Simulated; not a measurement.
Energy ranking of Rb4O structures

These are results of DFT PBE, scalar-relativistic, plane waves, PAW, not measurements. Settings: cutoff 420 eV, Γ-centred meshes spaced at most about 0.3 Å⁻¹, and about 0.25 Å⁻¹ or finer for metals (2π included), Gaussian smearing. No spin polarisation.

Formation energies are uncorrected and refer to the elements' standard structures at the same level (O₂ as a molecule).

These are static total energies at zero pressure. Only the structures computed here compete, so a lower one can exist. A magnetic state wasn't ruled out in cells without spin, among them I-43m, I4/mmm at 68.1 Å³/atom, I4/mmm at 50.5 Å³/atom, Pm-3m, Im-3m and others.

Invented guesses were relaxed alike, and ends that match in structure were merged. ΔE counts from the first row. Coordination counts Rb atoms around O (those within 1.25 times the shortest such distance or 1.15 times the sum of covalent radii). The ends were matched against large subsets of the Crystallography Open Database and the Materials Project, so a missing match doesn't prove that a structure is unreported.

```tsv
#	reached from	type and space group	atoms	Å³/atom	coordination	ΔE (meV/atom)	gap on mesh (eV)	in databases	checks
1	SiF4 type (I-43m)	I-43m (No. 217)	5	68.8	O 4	0	0.00	no match	no imaginary mode at Γ (other wave vectors untested)
2	random cell	I4/mmm (No. 139)	5	68.1	O 4	100	0.00	no match	-
3	LuAg4 type (I4/m), changed on relaxing	I4/mmm (No. 139)	5	50.5	O 8	119	0.00	no match	-
4	random cell	Pm-3m (No. 221)	5	47.0	O 6	166	0.00	no match	-
5	Hg4Pt type (Im-3m)	Im-3m (No. 229)	5	43.9	O 8	283	0.00	no match	-
6	random cell	P6/mmm (No. 191)	5	54.3	O 2	345	0.00	no match	-
```

The lowest: Space group I-43m (No. 217), cubic, a = 8.827 Å. Rb is surrounded by 1 O at 2.56 Å and 3 Rb at 4.17 Å; O has 4 Rb at 2.56 Å. Its energy over the elements is −0.54 eV/atom. Whether it is stable depends on the other phases of the system, which aren't compared here. An observed structure of this formula, if there is one, may be missing.

```cif
data_structure
_symmetry_space_group_name_H-M 'I-43m'
_symmetry_Int_Tables_number 217
_cell_length_a 8.8269
_cell_length_b 8.8269
_cell_length_c 8.8269
_cell_angle_alpha 90.000
_cell_angle_beta 90.000
_cell_angle_gamma 90.000
_cell_volume 687.74
loop_
_atom_site_label
_atom_site_type_symbol
_atom_site_symmetry_multiplicity
_atom_site_Wyckoff_symbol
_atom_site_fract_x
_atom_site_fract_y
_atom_site_fract_z
_atom_site_occupancy
Rb1 Rb 8 c 0.16720 0.16720 0.16720 1
O1 O 2 a 0.00000 0.00000 0.00000 1
```

The second: Space group I4/mmm (No. 139), tetragonal, a = 11.582 Å, c = 5.075 Å. Rb has 1 O at 2.59 Å and 2 Rb at 3.66 Å; O has 4 Rb at 2.59 Å. Counting Rb atoms around O, the first and the second both have O 4. Shaken at random and relaxed again, row 1 came back. Cells without such a test can be saddle points.

```
Rb O
1.0
    -5.79076    5.79076    2.53764
     5.79076   -5.79076    2.53764
     5.79076    5.79076   -2.53764
Rb O
4 1
Direct
  0.50000 0.27654 0.77655
  0.50000 0.72345 0.22345
  0.27654 0.50000 0.77655
  0.72345 0.50000 0.22345
  0.50000 0.50000 0.00000
```

Some candidate types were left out of the draw beforehand, so a known form may be missing.
